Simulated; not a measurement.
Level of theory: DFT PBE, scalar-relativistic, plane waves, PAW. All cells share a 420 eV cutoff and Γ-centred k meshes spaced at most about 0.3 Å⁻¹ (about 0.25 or finer for metals, 2π included). No spin polarisation.

All energies are static (0 K, no zero-point motion).

Two forms of Cd3HgO4 were relaxed alike.

A. Space group Pmmm (No. 47), orthorhombic, a = 3.407 Å, b = 4.780 Å, c = 6.830 Å. Around Cd on a site of symmetry mm2 lie 6 O at 2.39–2.43 Å; Cd on a site of symmetry mmm is surrounded by 6 O at 2.36–2.39 Å; Hg is surrounded by 6 O at 2.39–2.47 Å; O on a site of symmetry mmm is surrounded by 2 Hg at 2.39 Å and 4 Cd at 2.43 Å; O on a site of symmetry mm2 has 4 Cd at 2.36–2.39 Å and 2 Hg at 2.47 Å; 1 more site not described.

B. Space group Pm-3m (No. 221), cubic, a = 4.809 Å. Cd has 6 O at 2.40 Å; around Hg lie 6 O at 2.40 Å; O on a site of symmetry 4/mmm is surrounded by 2 Hg at 2.40 Å and 4 Cd at 2.40 Å; around O on a site of symmetry m-3m lie 6 Cd at 2.40 Å.

Question: Which arrangement of the elements on these sites is preferred, and by what margin?

Answer: They are level within the accuracy (under 1 meV/atom apart). The two share one framework of sites and differ in which element sits where. A has Cd and Hg ordered on rock salt sites, space group Pmmm (No. 47), 13.9 Å³/atom and no gap on its mesh; B has Cd and Hg ordered on rock salt sites, space group Pm-3m (No. 221), 13.9 Å³/atom and no gap. Counting O atoms around Cd and Hg (those within 1.25 times the shortest such distance or 1.15 times the sum of covalent radii, 1.27 where that leaves under three; the shortest distance is added where it exceeds 1.18 times the sum of covalent radii), A and B both have Cd 6, Hg 6 from 2.4 Å. Both come from invented guesses.

For metals, differences of a few meV/atom aren't resolved. Spin–orbit coupling, which can matter for Hg, is left out. Cells relaxed within their symmetry can be saddle points.
